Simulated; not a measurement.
Computed with DFT PBE, scalar-relativistic, plane waves, PAW. Each cell gets a short relaxation within its symmetry: 420 eV, a coarse mesh through Γ, smearing of 0.2 eV, at most 16 steps to 0.08 eV/Å and 0.8 GPa. No spin polarisation. Energies are free energies per atom, good to about 0.1 eV/atom between metallic cells, end volumes are rough, and groups of ends are read at 0.1 Å.

Two unrelaxed guesses for Lu2Ag2I3:

A.

```cif
data_structure
_symmetry_space_group_name_H-M 'R-3m:H'
_symmetry_Int_Tables_number 166
_cell_length_a 7.1666
_cell_length_b 7.1666
_cell_length_c 16.2090
_cell_angle_alpha 90.000
_cell_angle_beta 90.000
_cell_angle_gamma 120.000
_cell_volume 720.96
loop_
_atom_site_label
_atom_site_type_symbol
_atom_site_symmetry_multiplicity
_atom_site_Wyckoff_symbol
_atom_site_fract_x
_atom_site_fract_y
_atom_site_fract_z
_atom_site_occupancy
Lu1 Lu 6 c 0.33333 0.66667 0.84364 1
Ag1 Ag 3 b 0.33333 0.66667 0.16667 1
Ag2 Ag 3 a 0.00000 0.00000 0.00000 1
I1 I 9 e 0.16667 0.33333 0.33333 1
```

B.

```cif
data_structure
_symmetry_space_group_name_H-M 'C2/m'
_symmetry_Int_Tables_number 12
_cell_length_a 12.2469
_cell_length_b 4.8581
_cell_length_c 7.9436
_cell_angle_alpha 90.000
_cell_angle_beta 101.110
_cell_angle_gamma 90.000
_cell_volume 463.76
loop_
_atom_site_label
_atom_site_type_symbol
_atom_site_symmetry_multiplicity
_atom_site_Wyckoff_symbol
_atom_site_fract_x
_atom_site_fract_y
_atom_site_fract_z
_atom_site_occupancy
Lu1 Lu 4 i 0.61976 0.00000 0.32225 1
Ag1 Ag 4 i 0.59310 0.50000 0.64040 1
I1 I 2 a 0.00000 0.00000 0.00000 1
I2 I 4 i 0.80600 0.50000 0.13380 1
```

Question: Does the order of the two change on relaxation?

Answer: As given, B is lower by 0.19 eV/atom. Relaxed, B is lower by 0.51 eV/atom, so the order holds. A goes from R-3m at 34.3 Å³/atom to R-3m at 35.5 Å³/atom and gains 0.16 eV/atom. B goes from C2/m at 33.1 Å³/atom to C2/m at 31.1 Å³/atom and gains 0.48 eV/atom. The closest pair in A goes from Lu–Ag at 2.87 Å to Lu–Ag at 2.86 Å. The closest pair in B goes from Ag–Ag at 2.87 Å to Ag–Ag at 2.89 Å. At the end: counting I atoms around Ag and Lu (those within 1.25 times the shortest such distance or 1.15 times the sum of covalent radii; a plus sign parts nearer from farther groups; the shortest distance is added where it is long for a bond; a slash parts the counts of unlike sites), A has Lu 3, Ag 6/6 from 3.8 Å and B has Lu 2+2, Ag 2+1.

These runs have no spin–orbit coupling, which can matter for I.

Run times: of two of the runs behind this (PBE cell relaxation; inputs of 7 atoms), the shorter took 68 s of wall time and the longer 7 min, on one thread of Arm Neoverse V1. Launch command: `dft run input.yaml --threads 1 --pin off --max-ram 2560MiB --backend cpu --events-out ev --progress --plain --runs-dir out`. The hosts were shared, so the times are rough. The program was a development build.
